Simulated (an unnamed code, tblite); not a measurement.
# TlSbS$_{2}$ with GFN1-xTB from a Python script

These are simulated results from tblite 0.8.0, not measurements. The cell was built from a prototype and was relaxed with r2SCAN in plane waves (unnamed code). It may be hypothetical. All runs are without spin polarisation.

Space group P4/nmm (No. 129), tetragonal; conventional cell a = 3.957 Å, c = 13.526 Å, 26.48 Å³ an atom. Tl has 4 S at 3.01 Å; S has 1 Sb at 2.40 Å and 4 Tl at 3.01 Å; S has 4 Sb at 2.81 Å; Sb has 5 S at 2.40–2.81 Å.

tblite solves periodic systems at the zone centre alone, so the script builds a cluster of 3×3×1 conventional cells (72 atoms), which folds in a coarse mesh of k points.

run.py reads:

```python
import json
from ase import Atoms
from ase.build import make_supercell
from ase.units import Bohr, GPa, Hartree
from tblite.interface import Calculator

atoms = Atoms(['Tl', 'S', 'Tl', 'S', 'Sb', 'S', 'Sb', 'S'],
              cell=[[3.95727555, 0.0, 0.0], [0.0, 3.95727555, 0.0], [0.0, 0.0, 13.52624247]],
              scaled_positions=[[0.5, 0.0, 0.894572174], [0.5, 0.0, 0.187699001], [0.0, 0.5, 0.105427826], [0.0, 0.5, 0.381226265], [0.5, 0.0, 0.364833519], [0.5, 0.0, 0.618773735], [0.0, 0.5, 0.635166481], [0.0, 0.5, 0.812300999]],
              pbc=True)
cluster = make_supercell(atoms, [[3, 0, 0], [0, 3, 0], [0, 0, 1]])
calc = Calculator('GFN1-xTB', cluster.numbers, cluster.positions / Bohr, lattice=cluster.cell[:] / Bohr, periodic=cluster.pbc)
calc.set('temperature', 0.02 / Hartree)
calc.set('max-iter', 150)
res = calc.singlepoint()
levels = res.get('orbital-energies') * Hartree
nv = round(res.get('orbital-occupations').sum() / 2)
cells = len(cluster) // len(atoms)
out = {'energy_per_cell': res.get('energy') * Hartree / cells, 'homo': levels[nv - 1], 'lumo': levels[nv],
       'stress': (-res.get('virial') * Hartree / cluster.get_volume() / GPa).tolist(), 'charges': res.get('charges')[:len(atoms)].tolist(), 'electrons': 2 * nv / cells}
json.dump(out, open('results.json', 'w'))
for key, value in out.items():
    print(key, value)
```

Command: `python run.py`.

The log:

```
------------------------------------------------------------
  cycle        total energy    energy error   density error
------------------------------------------------------------
      1     -197.2829548750  -1.9682175E+02   7.8152509E-01
      2     -148.0090325040   4.9273922E+01   8.7695392E-01
      3     -164.4272544089  -1.6418222E+01   6.6455244E-01
      4     -202.1628292545  -3.7735575E+01   3.2392319E-01
      5     -202.9664721360  -8.0364288E-01   2.0928703E-01
      6     -204.2007831172  -1.2343110E+00   6.9022580E-02
      7     -204.4729522508  -2.7216913E-01   1.6925534E-02
      8     -204.4830393991  -1.0087148E-02   7.2242500E-03
      9     -204.4857829194  -2.7435203E-03   3.5912257E-03
     10     -204.4859762963  -1.9337688E-04   3.0299716E-03
     11     -204.4866618986  -6.8560229E-04   1.1267633E-03
     12     -204.4867202475  -5.8348887E-05   7.3944502E-04
     13     -204.4867491040  -2.8856546E-05   2.2790781E-04
     14     -204.4867503616  -1.2575286E-06   1.2686909E-04
     15     -204.4867505458  -1.8421616E-07   9.9296901E-05
     16     -204.4867508221  -2.7628752E-07   2.7648614E-05
     17     -204.4867508542  -3.2154134E-08   5.0941120E-06
------------------------------------------------------------

energy_per_cell -618.2631015958364
homo -10.034800875208635
lumo -7.880314055708966
stress [[-7.5303003047220605, -3.565769204116695e-07, 2.473619600212456e-06], [-3.565769203993282e-07, -7.530300304722366, -2.4736196018783158e-06], [2.4736196001371197e-06, -2.4736196018291845e-06, -1.4558044317512011]]
charges [0.23553528599266738, -0.30717743474089154, 0.23553528599264406, -0.2905182670242536, 0.3621726918505418, -0.29051826702409256, 0.3621726918498062, -0.30717743474075554]
electrons 40.0
```

The cycle table is in hartree for the whole cluster, and the lines after it are in eV (the energy for one cell). The printed stress is in GPa and positive in compression, and the pressure is its mean diagonal.

GFN1-xTB gives a gap of 2.15 eV. On the same cell, plane-wave PBE (unnamed code, 6×6×2 k points and the special points) gives a gap of 0.28 eV and r2SCAN a gap of 0.36 eV; on shared hosts these took about 16 and 33 core-seconds on the 8-atom cell. Spin-orbit coupling, left out in all these runs, can cut or reorder the gap by tenths of an eV, up to about 1 eV with Pb or Bi. xTB was fitted to molecules, so gaps, charges and pressures of solids can be far off, and the gap also depends on the size of the cluster.

The same script was run on cells scaled at fixed shape and fractional coordinates:

| volume (Å³/atom) | energy (meV/atom) | pressure (GPa, positive in compression) | gap (eV) |
| --- | --- | --- | --- |
| 23.30 | -17.1 | 4.94 | 2.25 |
| 24.89 | -34.2 | -1.14 | 2.21 |
| 26.48 | 0.0 | -5.51 | 2.15 |
| 28.07 | 70.8 | -8.57 | 2.08 |
| 29.65 | 164.4 | -9.97 | 2.01 |

A Birch-Murnaghan fit puts the minimum at 24.53 Å³/atom, 7.3 % below the given cell, with a bulk modulus of 87.6 GPa at fixed shape.

xTB was fitted mostly to molecules, and a small cluster samples few k points, so gaps, pressures and kinks along a curve can be far from a solid's.

Spin-orbit coupling is left out; in compounds of Pb, Bi, Tl or Hg it can lower a gap by up to about 1 eV, split its edges or invert the bands.
